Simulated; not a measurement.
An input:

```yaml
crystal:
  lattice:
    - [0.0, 2.6863210762, 2.6863210762]
    - [2.6863210762, 0.0, 2.6863210762]
    - [2.6863210762, 2.6863210762, 0.0]
  atoms:
    - { symbol: V, position: [0.125, 0.125, 0.125] }
    - { symbol: V, position: [0.875, 0.875, 0.875] }
hamiltonian:
  xc: r2scan
  pseudopotentials:
    kind: paw
    paw:
      V: "pseudopotentials/V.paw"
basis:
  ecutwfc: 500
  fft_grid_basis: typed
kpoints:
  mp_grid: { grid: [12, 12, 12], shift: [0, 0, 0] }
magnetization:
  spin_polarized: false
scf:
  occupations: { method: fermi_dirac, width: 0.1 }
  lower_state_search: "off"
output:
  stress: true
```

and its output:

```
Engine: dft, x86_64-unknown-linux-gnu
Pseudopotentials: kind: paw
Pseudopotential: V, paw, valence charge 13, recommended cutoff 500 eV (meta_gga) 
Functional definition: r2SCAN
  parameter k0 = 0.174
  parameter k1 = 0.065
  parameter a1 = 4.9479
  exchange = r2scan_x(k0 = k0, k1 = k1, a1 = a1)
  correlation = r2scan_c
Crystal: 2 atoms, lattice volume = 38.771 Å³
Basis set: ecut = 500 eV, 941 PW (Γ), exchange–correlation on 120×120×120 points (64 copies of the dense FFT grid, shifted against one another)
Bands: 17, of which v1, the nominal top of the filled ones, is band 13 counted from 1 (12 counted from 0)
Symmetry: 48 space group operations
Space group: Fd-3m (ITA 227), of the structure as read, at distance tolerance 3.4e-5 Å
k-points: 72 of 1728
Non-local potential: V, projectors of the file, l = 0: 3, l = 1: 2, l = 2: 3, l = 3: 1
PAW form: soft (Blöchl's): semilocal exchange-correlation on the pseudo side does not see the compensation charge
PAW frozen core: V, regenerated for the run's functional (the file was generated under x = pbe(κ = 0.804, μ = 0.2195149727645171), c = pbe(β = 0.06672455060314922))
PAW one-centre angular grid: V, 590 points (default); XC on 160 Gauss nodes
Initial density: superposition of atomic densities (neutral atoms: chi_scale 0, normalization atom), corrected by the library's trained network
Initial wavefunctions: pseudopotential atomic-orbital guess
Functional: x = r2scan, c = r2scan; τ floored in thin density (d = 2e-4 eV/Å³)
SCF iter   1: F=-5828.902361 eV  HF=-5828.856852 eV  |F-HF|=4.55e-2  |Δ(HF+E_count)|=         —  Δρ=1.44e-2  dr2=7.63e-2  dr2_τ=4.04e-2  ethr=1.77e-3  ⟨swp⟩=3.2  Hψ=5171  notcnv=0
SCF iter   2: F=-5828.961486 eV  HF=-5828.951323 eV  |F-HF|=1.02e-2  |Δ(HF+E_count)|=   9.45e-2  Δρ=5.76e-3  dr2=7.93e-3  dr2_τ=9.70e-4  ethr=2.93e-4  ⟨swp⟩=2.7  Hψ=3079  notcnv=0
SCF iter   3: F=-5828.963655 eV  HF=-5828.958677 eV  |F-HF|=4.98e-3  |Δ(HF+E_count)|=   7.35e-3  Δρ=3.56e-3  dr2=3.51e-3  dr2_τ=2.67e-4  ethr=3.05e-5  ⟨swp⟩=2.0  Hψ=2158  notcnv=0
SCF iter   4: F=-5828.964748 eV  HF=-5828.964403 eV  |F-HF|=3.46e-4  |Δ(HF+E_count)|=   5.73e-3  Δρ=8.76e-4  dr2=4.85e-4  dr2_τ=5.29e-6  ethr=1.35e-5  ⟨swp⟩=2.0  Hψ=2160  notcnv=0
SCF iter   5: F=-5828.964981 eV  HF=-5828.964935 eV  |F-HF|=4.55e-5  |Δ(HF+E_count)|=   5.33e-4  Δρ=4.20e-4  dr2=1.14e-4  dr2_τ=1.64e-6  ethr=1.87e-6  ⟨swp⟩=2.0  Hψ=1908  notcnv=0
SCF iter   6: F=-5828.965073 eV  HF=-5828.965068 eV  |F-HF|=5.64e-6  |Δ(HF+E_count)|=   1.32e-4  Δρ=1.04e-4  dr2=1.97e-6  dr2_τ=2.31e-7  ethr=4.39e-7  ⟨swp⟩=2.0  Hψ=1984  notcnv=0
SCF iter   7: F=-5828.965080 eV  HF=-5828.965080 eV  |F-HF|=3.00e-7  |Δ(HF+E_count)|=   1.23e-5  Δρ=3.92e-5  dr2=3.99e-7  dr2_τ=1.74e-8  ethr=7.56e-9  ⟨swp⟩=3.0  Hψ=2502  notcnv=0
SCF iter   8: F=-5828.965081 eV  HF=-5828.965081 eV  |F-HF|=3.16e-8  |Δ(HF+E_count)|=   6.75e-7  Δρ=1.12e-5  dr2=2.78e-8  dr2_τ=1.18e-9  ethr=3.85e-10  ⟨swp⟩=4.2  Hψ=3951  notcnv=0
SCF 1 converged in 8 iterations: F = -5828.965081 eV  dr2 = 2.78e-8
SCF converged after 8 iterations
Free energy (F): -5828.965081 eV
Harris-Foulkes:  -5828.965081 eV  (|F-HF|=3.16e-8)
Internal energy: -5828.790628 eV  (E = F + TS)
E sigma→0 (E₀):  -5828.877854 eV
Entropy (-TS):   -0.174453 eV (-87.227 meV/atom)
Fermi energy:    10.553065 eV
--- Per-component energies (eV) ---
  E_band       = -467.097763
  E_kinetic    = 672.325041
  E_local      = -2666.384200  (includes V_loc(G=0)·N_el)
  E_nonlocal   = -78.280070
  E_hartree    = 1182.145633
  E_xc         = -248.241611
  E_vxc        = -362.493390  (∫ρ·V_xc dr)
  E_paw        = -2249.872230  (= ΣΔE_a)
  E_vpaw       = -421.643722  (= ΣTr[D̂ρ^β])
  E_aug_tail   = 0.000373  (compensation charges beyond the density's cutoff)
  E_vtau       = 25.094663  (kinetic-family band-sum trace: ∫τ·v_τ [+ j·A + Jᵃ·Aᵃ] dr)
  E_ewald      = -2439.952002
  E_core_change = -0.531562  (= ΣΔE_core)
  E_smearing   = -0.174453  (= −TS)
  E_closure    = 0.000000  (closes the sum)
  Σ components = -5828.965081   (vs F -5828.965081, Δ=0.00e0)
--- Stress (GPa, compression-positive) ---
       -4.054994      -0.000000       0.000000
        0.000000      -4.054994       0.000000
       -0.000000       0.000000      -4.054994
  P = ⅓ Tr σ = -4.0550 GPa (-40.550 kbar)
```

Command:

```sh
dft run input.yaml --threads 1 --pin off --max-ram 3584MiB --backend cpu --events-out ev --progress --plain --runs-dir out
```

On 1 thread of Intel(R) Xeon(R) Platinum 8259CL CPU @ 2.50GHz (Skylake/Cascade Lake) (shared host) this took about 11 s of wall time and 11 s of CPU time.
